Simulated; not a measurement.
# TiC/SiC/Ag: conductance against the thickness of the layer

Aim: the conductance of TiC/SiC/Ag junctions as the barrier thickens. The lower electrode is TiC rock salt(111), the upper one Ag fcc(111); the barrier is SiC wurtzite(0001) (whole bilayers). In the first transport cell, after relaxation, the nearest pair of electrode and barrier is Ti–C at 2.12 Å, along the normal, at the lower face and Ag–Si at 2.85 Å, at a slant, at the upper one. All share a net of side 3.09 Å, which strains the lower electrode by +0.9 %, the upper one by +5.3 % and the barrier by +0.0 %, against typed lattice constants near PBE's. The first steps treat the bulk electrodes alone.

Method: PBE DFT, plane waves, PAW files, in the first sound run; inputs show where later runs differ.

Most raw output is cut from this account.

## Step 1: Set-up

It takes space group R-3m (No. 166, trigonal). Conventional cell: a = 3.090 Å, b = 3.090 Å, c = 7.451 Å, α = 90.00°, β = 90.00°, γ = 120.00°. Ti has 6 C at 2.17 Å nearest. C has 6 Ti at 2.17 Å nearest. Farther neighbours are not listed.

## Step 2: The strained electrode, 6 atoms, electrode TiC rock salt(111)

The electrode is held to the junction's net and relaxed along the normal; its spacing is used for the ideal lead layers.

Input file input.yaml:

```yaml
crystal:
  lattice:
    - [3.09, 0.0, 0.0]
    - [-1.545, 2.6760184977, 0.0]
    - [0.0, 0.0, 7.4513796809]
  atoms:
    - { symbol: Ti, position: [0.0, 0.0, 0.0] }
    - { symbol: C, position: [0.3333333333, 0.6666666667, 0.1666666667] }
    - { symbol: Ti, position: [0.6666666667, 0.3333333333, 0.3333333333] }
    - { symbol: C, position: [0.0, 0.0, 0.5] }
    - { symbol: Ti, position: [0.3333333333, 0.6666666667, 0.6666666667] }
    - { symbol: C, position: [0.6666666667, 0.3333333333, 0.8333333333] }
kpoints:
  mp_grid: { grid: [12, 12, 4] }
scf:
  occupations: { method: fermi_dirac, width: 0.1 }
  max_iter: 150
hamiltonian:
  xc: pbe
relax:
  f_tol: 0.01
  max_steps: 40
  cell: { fix: [a, b, angles] }
```

Run with:

```
dft run input.yaml --threads 4 --pin off --max-ram 12288MiB --backend cpu --events-out ev --progress --plain --runs-dir out
```

Wall time 6.6 s (4 threads of Arm Neoverse V1, shared host); peak memory 0.44 GiB; 23 s of CPU time.

Step by step:

```csv
step,energy less that of the first step (eV),largest force component (eV/Å),pressure (GPa),volume (Å³)
1,0.0000,0.0000,-2.38,61.61
2,-0.0001,0.0000,-3.08,61.79
3,-0.0002,0.0000,-2.93,61.75
4*,-0.0005,0.0000,-2.92,61.75
```

Relaxation steps marked * repeat the geometry before them on a plane-wave basis chosen anew for their cell, so energy and pressure can jump there.

The run keeps the 36 symmetry operations that it works with, so distortions that break them were not tested.

```csv
"conventional cell, symmetrised",before,after,change
a (Å),3.090,3.090,+0.0 %
b (Å),3.090,3.090,+0.0 %
c (Å),7.451,7.468,+0.2 %
volume (Å³/atom),10.27,10.29,+0.2 %
```

The relaxed structure:

```xyz
6
Lattice="3.0900 0.0000 0.0000 -1.5450 2.6760 0.0000 0.0000 0.0000 7.4683" Properties=species:S:1:pos:R:3 pbc="T T T"
Ti    0.0000    0.0000    0.0000
C     0.0000    1.7840    1.2447
Ti    1.5450    0.8920    2.4894
C     0.0000    0.0000    3.7341
Ti    0.0000    1.7840    4.9789
C     1.5450    0.8920    6.2236
```

This step gave:

```
free energy  : -8256.8167 eV
Fermi energy : 14.49 eV
pressure     : -2.922 GPa
```

The cell grew by 0.2 % in volume.

## Step 3: The strained electrode, 3 atoms, electrode Ag fcc(111)

System of this step: Ag. It takes space group R-3m (No. 166, trigonal). The conventional cell has a = 3.090 Å, b = 3.090 Å, c = 6.921 Å, α = 90.00°, β = 90.00°, γ = 120.00°. Nearest to Ag lie 12 Ag at 2.92 to 3.09 Å.

input.yaml, the sections that differ from step 2:

```yaml
crystal:
  lattice:
    - [3.09, 0.0, 0.0]
    - [-1.545, 2.6760184977, 0.0]
    - [0.0, 0.0, 6.9213721338]
  atoms:
    - { symbol: Ag, position: [0.0, 0.0, 0.0] }
    - { symbol: Ag, position: [0.3333333333, 0.6666666667, 0.3333333333] }
    - { symbol: Ag, position: [0.6666666667, 0.3333333333, 0.6666666667] }
kpoints:
  mp_grid: { grid: [12, 12, 5] }
# scf, hamiltonian, relax: as in step 2
```

Wall time 6.3 s (4 threads); peak memory 0.43 GiB.

Step by step:

```csv
step,energy less that of the first step (eV),largest force component (eV/Å),pressure (GPa),volume (Å³)
1,0.0000,0.0000,-4.39,57.23
2,-0.0029,0.0000,-3.47,56.57
3,-0.0029,0.0000,-3.56,56.63
4*,-0.0026,0.0000,-3.56,56.63
```

Relaxation steps marked * repeat the geometry before them on a plane-wave basis chosen anew for their cell, so energy and pressure can jump there.

The run keeps the 36 symmetry operations that it works with, so distortions that break them were not tested.

```csv
"conventional cell, symmetrised",before,after,change
a (Å),3.090,3.090,+0.0 %
b (Å),3.090,3.090,+0.0 %
c (Å),6.921,6.848,-1.1 %
volume (Å³/atom),19.08,18.88,-1.1 %
```

The relaxed structure:

```xyz
3
Lattice="3.0900 0.0000 0.0000 -1.5450 2.6760 0.0000 0.0000 0.0000 6.8483" Properties=species:S:1:pos:R:3 pbc="T T T"
Ag    0.0000    0.0000    0.0000
Ag    0.0000    1.7840    2.2828
Ag    1.5450    0.8920    4.5655
```

This step gave:

| Item | Value |
| --- | --- |
| free energy | -22771.5679 eV |
| Fermi energy | 15.20 eV |
| pressure | -3.561 GPa |

The cell shrank by 1.1 % in volume.

## Step 4: Relaxing the interfaces

System of this step: TiC/SiC/Ag. The cell holds 16 atoms: 6 C, 2 Ti, 4 Si and 4 Ag. Cell: a = 3.090 Å, b = 3.090 Å, c = 39.191 Å, α = 90.0°, β = 90.0°, γ = 120.0°. Vacuum lies along c.

The starting distances are typed guesses, too rough for a quantity that is exponential in distance. A short slab in vacuum serves: only the barrier and the layers next to it are taken over, and later cells can add or drop layers in the barrier's middle. The dipole correction removes the field that unlike faces would set up across the vacuum.

Input file input.yaml:

```yaml
crystal:
  lattice:
    - [3.09, 0.0, 0.0]
    - [-1.545, 2.6760184977, 0.0]
    - [0.0, 0.0, 39.1907703968]
  atoms:
    - { symbol: C, position: [0.0, 0.0, 0.2041296948] }
    - { symbol: Ti, position: [0.33333333, 0.66666667, 0.2358181919] }
    - { symbol: C, position: [0.66666667, 0.33333333, 0.267506689] }
    - { symbol: Ti, position: [0.0, 0.0, 0.2991951861] }
    - { symbol: C, position: [0.0, 0.0, 0.3606892566] }
    - { symbol: Si, position: [0.33333333, 0.66666667, 0.3766014215] }
    - { symbol: C, position: [0.33333333, 0.66666667, 0.4253728536] }
    - { symbol: Si, position: [0.0, 0.0, 0.4412850185] }
    - { symbol: C, position: [0.0, 0.0, 0.4900564507] }
    - { symbol: Si, position: [0.33333333, 0.66666667, 0.5059686156] }
    - { symbol: C, position: [0.33333333, 0.66666667, 0.5547400477] }
    - { symbol: Si, position: [0.0, 0.0, 0.5706522126] }
    - { symbol: Ag, position: [0.33333333, 0.66666667, 0.6192631075] }
    - { symbol: Ag, position: [0.66666667, 0.33333333, 0.6781321734] }
    - { symbol: Ag, position: [0.0, 0.0, 0.7370012393] }
    - { symbol: Ag, position: [0.33333333, 0.66666667, 0.7958703052] }
kpoints:
  mp_grid: { grid: [8, 8, 1] }
scf:
  occupations: { method: fermi_dirac, width: 0.1 }
  max_iter: 150
hamiltonian:
  xc: pbe
efield:
  axis: 3
  dipole_correction: true
relax:
  f_tol: 0.04
  max_steps: 60
output:
  forces: true
```

Run time: 48 s. Hardware: 4 threads; peak memory 0.95 GiB; 3.1 min of CPU time.

Step by step:

| step | energy less that of the first step (eV) | largest force component (eV/Å) |
| --- | --- | --- |
| 1 | 0.0000 | 1.9126 |
| 2 | -0.7580 | 1.5302 |
| 3 | -1.1184 | 0.9170 |
| 4 | -1.2073 | 0.6384 |
| 5 | -1.2369 | 0.3733 |
| 6 | -1.2445 | 0.0789 |
| 7 | -1.2450 | 0.0266 |

The run keeps the 6 symmetry operations that it works with, so distortions that break them were not tested.

The atoms that moved most (Å):

| atom | dx | dy | dz | length |
| --- | --- | --- | --- | --- |
| C1 | 0.000 | 0.000 | 0.521 | 0.521 |
| C3 | 0.000 | 0.000 | 0.433 | 0.433 |
| Si6 | 0.000 | 0.000 | -0.232 | 0.232 |
| Si8 | 0.000 | 0.000 | -0.225 | 0.225 |
| Si10 | 0.000 | 0.000 | -0.222 | 0.222 |
| C9 | 0.000 | 0.000 | -0.201 | 0.201 |
| C7 | 0.000 | 0.000 | -0.198 | 0.198 |
| C11 | 0.000 | 0.000 | -0.197 | 0.197 |

Numbers from this step:

| Quantity | Value |
| --- | --- |
| free energy | -39409.2063 eV |
| Fermi energy | 5.824 eV |
| work function, upper face | 4.397 eV |
| work function, lower face | 6.566 eV |
| dipole moment | 0.09910 e·Å |
| dipole field | 0.05534 V/Å |

The largest force component on a free atom ends at 0.027 eV/Å. The work functions of the outer faces are 6.57 and 4.40 eV.

## Step 5: The open system: T(E)

This step: PBE DFT, plane waves, PAW files; ballistic transmission by layer matching between semi-infinite leads.

System of this step: TiC/SiC/Ag. The cell holds 31 atoms: 8 Ti, 11 C, 4 Si and 8 Ag. Cell: a = 3.090 Å, b = 3.090 Å, c = 59.702 Å, α = 90.0°, β = 90.0°, γ = 120.0°. Regions: left electrode, 15 atoms (8 Ti and 7 C); barrier, 8 atoms (4 C and 4 Si); right electrode, 8 atoms (8 Ag). Vacuum lies along c.

The relaxed core is set between ideal electrode layers (this cell holds 8 atomic planes between the electrodes; where that differs from the relaxed slab, whole periods were copied in or cut out without a new relaxation), which the solver continues as semi-infinite leads. A wide energy window on a coarse mesh (12×12) shows where the Fermi level lies against the barrier's bands; the projected density of states shows how far the metals' states reach in.

Input file input.yaml:

```yaml
crystal:
  lattice:
    - [3.09, 0.0, 0.0]
    - [-1.545, 2.6760184977, 0.0]
    - [0.0, 0.0, 59.7023095786]
  atoms:
    - { symbol: Ti, position: [0.33333333, 0.66666667, 0.1172483954] }
    - { symbol: C, position: [0.66666667, 0.33333333, 0.1380970484] }
    - { symbol: Ti, position: [0.0, 0.0, 0.1589457014] }
    - { symbol: C, position: [0.33333333, 0.66666667, 0.1797943544] }
    - { symbol: Ti, position: [0.66666667, 0.33333333, 0.2006430074] }
    - { symbol: C, position: [0.0, 0.0, 0.2214916604] }
    - { symbol: Ti, position: [0.33333333, 0.66666667, 0.2423403134] }
    - { symbol: C, position: [0.66666667, 0.33333333, 0.2631889664] }
[... 19 atom lines left out ...]
    - { symbol: Ag, position: [0.66666667, 0.33333333, 0.7680439495] }
    - { symbol: Ag, position: [0.0, 0.0, 0.8062798345] }
    - { symbol: Ag, position: [0.33333333, 0.66666667, 0.8445157196] }
    - { symbol: Ag, position: [0.66666667, 0.33333333, 0.8827516046] }
kpoints:
  mp_grid: { grid: [12, 12, 1] }
scf:
  occupations: { method: fermi_dirac, width: 0.1 }
  max_iter: 150
hamiltonian:
  xc: pbe
output:
  transmission:
    kmesh: [12, 12]
    e_range: [-4, 2]
    de: 0.1
    leads: [[6, 8], [27, 28]]
  dos: { projected: true, e_range: [-6, 5], de: 0.05 }
  write_potential: true
  write_density: true
  volumetric_format: npy
  elf: true
```

It took 2.7 min on 4 threads; peak memory 3.2 GiB.

This step gave:

- free energy: -86035.6557 eV
- Fermi energy: 10.26 eV
- level to which the leads are filled: 0 eV from the Fermi level
- transmission at the Fermi level (a spin, zone mean): 3.44e-4
- channels of the lower lead: 0.2708
- channels of the upper lead: 0.8611
- potential step in the lower lead: 8.9 meV
- potential step in the upper lead: 35.3 meV

One spin. Transmission, zone mean against energy, zero at the Fermi level:

```csv
energy (eV),"transmission, zone mean"
-4.00,0.268
-3.70,0.301
-3.60,0.425
-3.40,0.139
-3.20,0.137
-3.10,0.0493
-3.00,0.148
-2.90,0.0848
-2.60,0.0234
-2.30,0.0348
-2.00,0.0551
-1.70,0.0558
-1.60,0.118
-1.40,0.0428
-1.30,0.0953
-1.10,0.0356
-0.90,0.00455
-0.60,0.00116
-0.30,4.4e-4
0.00,3.4e-4
0.30,0.00252
0.60,0.0542
0.90,0.00551
1.10,0.00292
1.40,0.00221
1.70,0.00725
2.00,0.0172
```

One spin. The open channels, zone mean by energy, zero at the Fermi level:

```
energy (eV)  lower lead  upper lead
      -4.00        1.07        2.11
      -3.80        1.11        2.40
      -3.60       0.986        2.22
      -3.40       0.861        2.08
      -3.20       0.632           2
      -3.00        1.05        2.33
      -2.80        1.25        1.12
      -2.60        1.48       0.424
      -2.30        2.15       0.424
      -2.10        2.02       0.590
      -1.90        1.90       0.590
      -1.70        1.60       0.632
      -1.50        1.46       0.632
      -1.30        1.33       0.632
      -1.10        1.21       0.632
      -0.90       0.875       0.757
      -0.70       0.833       0.757
      -0.50       0.542       0.840
      -0.30       0.417       0.861
      -0.10        0.25       0.861
       0.00       0.271       0.861
       0.10       0.375       0.861
       0.30       0.542       0.861
       0.60       0.583       0.944
       0.80       0.861       0.979
       1.00       0.965       0.979
       1.20        1.09       0.938
       1.40        1.01       0.938
       1.60        1.26       0.938
       1.80        1.31       0.875
       2.00        1.31       0.875
```

Transmission over k1 and k2. At 0.0000 eV from the Fermi level.

Values in units of 1e-3, 12 rows by 12 columns:
```
0.0 2.1 0.0 0.0 0.0 0.0 2.1 0.0 0.0 0.0 0.0 0.0
0.0 0.0 3.6 0.0 0.0 0.0 3.6 0.0 0.0 0.0 0.0 0.0
0.0 0.0 0.0 0.3 0.0 0.0 0.3 0.0 0.0 0.0 0.0 0.0
0.0 0.0 0.0 0.0 0.0 0.0 0.0 0.0 0.0 0.0 0.0 0.0
0.0 0.0 0.0 0.0 0.0 2.2 2.2 0.0 0.0 0.0 0.0 0.0
0.0 2.1 3.6 0.3 0.0 2.2 0.1 2.2 0.0 0.3 3.6 2.1
0.0 0.0 0.0 0.0 0.0 0.0 2.2 2.2 0.0 0.0 0.0 0.0
0.0 0.0 0.0 0.0 0.0 0.0 0.0 0.0 0.0 0.0 0.0 0.0
0.0 0.0 0.0 0.0 0.0 0.0 0.3 0.0 0.0 0.3 0.0 0.0
0.0 0.0 0.0 0.0 0.0 0.0 3.6 0.0 0.0 0.0 3.6 0.0
0.0 0.0 0.0 0.0 0.0 0.0 2.1 0.0 0.0 0.0 0.0 2.1
0.0 0.0 0.0 0.0 0.0 0.0 0.0 0.0 0.0 0.0 0.0 0.0
```
Columns: k1 (b1) from -0.5 to 0.417; rows upwards: k2 (b2) from -0.5 to 0.417.

Open channels of the lower lead over k1 and k2. At 0.0000 eV from the Fermi level.

Ten even steps from '0' (0.00) to '9' (3.00):
```
030000300000
003000300000
000300300000
000000000000
000009900000
033309990333
000000990000
000000000000
000000300300
000000300030
000000300003
000000000000
```
Columns: k1 (b1) from -0.5 to 0.417; rows upwards: k2 (b2) from -0.5 to 0.417.

Open channels of the upper lead over k1 and k2. At 0.0000 eV from the Fermi level.

Ten even steps from '_' (0.00) to '@' (1.00):
```
@@@@@@@@@@@@@@@@________
@@@@@@@@@@@@@@@@@@______
@@@@@@@@@@@@@@@@@@@@____
@@@@@@@@@@@@@@@@@@@@@@__
@@@@@@@@@@@@@@@@@@@@@@@@
@@@@@@@@@@@@@@@@@@@@@@@@
@@@@@@@@@@@@@@@@@@@@@@@@
@@__@@@@@@@@@@@@@@@@@@@@
@@____@@@@@@@@@@@@@@@@@@
@@______@@@@@@@@@@@@@@@@
@@________@@@@@@@@@@@@@@
@@@@@@@@@@@@@@@@@@@@@@@@
```
Columns: k1 (b1) from -0.5 to 0.417; rows upwards: k2 (b2) from -0.5 to 0.417.

Projected DOS an atom over height of the atomic layer and energy from the Fermi level. Layers: Ti C Ti C Ti C Ti C Ti C Ti C Ti C Ti C Si C Si C Si C Si Ag Ag Ag Ag Ag Ag Ag Ag; projections on atoms miss part of the total, and the computed bands can run out at the top of the range; a column is the mean of 2 neighbouring layers, the last of those left over.

Ten even steps from '_' (0.00 states/eV) to '@' (4.93 states/eV), each cell a mean:
```
::::::..::..::..________________
::..............________________
::..........____________________
::__..__________________________
..______________________________
____________..::________________
--______________________________
::____________..________________
________________________________
________________________________
____....______..________________
............__..________________
..::::::::::__..________________
::::::::::::........______......
............::..........######%%
..______..__::......__::######@@
................__....--####**@@
..__......____________==******%%
____________..________++****##++
____________..________--++****++
______________________==##**##::
______________________........__
```
Columns: height of the atomic layer (Å) from 7.62 to 52.7 (not evenly spaced); rows upwards: energy from the Fermi level (eV) from -6 to 2.8.

Electrostatic potential energy in the ca plane at fractional y = 0.667, with atoms of Ti and C and Si and Ag within 0.2 Å of it. With pseudopotentials it is smooth inside the atoms' cores, unlike the true potential.

Ten even steps from '0' (-50 eV) to '9' (12 eV), each cell a mean:
```
98778999999999877899999999999878999999999998
98778999999998877899999999999878999999999998
99889999988899988999998889999889999988899998
78999998644689999999985358986789999753589866
17999997433479999999851016840169998510168401
06999997433479999999850015840069998500158400
68999998644589999999974247985689999742479755
99989999877899988999998889999889999987899998
```
Columns run along c (16.0 Å, from fractional 0.31 to 0.58 of the cell; values clipped at the 3rd and 97th percentile), rows up along a (3.1 Å). Atoms in or near the plane, at fractional coordinates: Ti at (0.37, 0.33), Si at (0.45, 0.33), C at (0.48, 0.33), Si at (0.53, 0.33), C at (0.57, 0.33).

Valence density in the ca plane at fractional y = 0.667, with atoms of Ti and C and Si and Ag within 0.2 Å of it. It is the smooth field of the valence electrons, not physical close to the nuclei.

Ten steps, logarithmic in the rise over the least value, from '0' (0 e/Å³) to '9' (17 e/Å³), each cell a mean:
```
00112111122210001121110011000123321123321001
00111111122210000111110001000134321123421000
11222210112221112222111123210122210012211012
22344210012211223442111467631011100001100146
33454310011002334543112699852000000000000269
34454310011002344543112699852000000000000269
23344310012211233443111478641000000000100247
11233210112221112222111234310112210012211123
```
Columns run along c (16.0 Å, from fractional 0.46 to 0.73 of the cell), rows up along a (3.1 Å). Atoms in or near the plane, at fractional coordinates: C at (0.48, 0.33), Si at (0.53, 0.33), C at (0.57, 0.33), Ag at (0.61, 0.33).

ELF in the ca plane at fractional y = 0.667, with atoms of Ti and C and Si and Ag within 0.2 Å of it. It is the smooth field of the valence electrons, not physical close to the nuclei.

Ten even steps from '0' (0.06) to '9' (0.89), each cell a mean:
```
20011577521476321004677741024543245777300245
10112577521576321004677641013542345777300134
63101465200145310003578742357884225788423578
87411231355313320002466435788885103664367888
48731101532611232101221228972475101212289723
38731101531611232101221238971375101212289713
88411221366412321002465336887885103664368878
74101464111135310003578743368985225787434689
```
Columns run along c (16.0 Å, from fractional 0.31 to 0.58 of the cell), rows up along a (3.1 Å). Atoms in or near the plane, at fractional coordinates: Ti at (0.37, 0.33), Si at (0.45, 0.33), C at (0.48, 0.33), Si at (0.53, 0.33), C at (0.57, 0.33).

At the Fermi level the transmission is 3.4e-4, as a zone mean for one spin on this coarse mesh. At the Fermi level the layers of this cell's barrier hold from 0.0095 to 0.23 states an eV and atom. In the worse lead the potential repeats within 35 meV, which the program flags as too much for a lead, so G carries that doubt.

[end of part 1 of 3]

[Logs are printed without paths, hosts, clocks, repeated set-up lines and the standing remarks that a program may print on its own settings, such as how far it seeks lower states.]

[Hosts, paths, dates, database ids (printed as entryN), source tags and the programs' standing remarks are cut or masked in the printed files.]
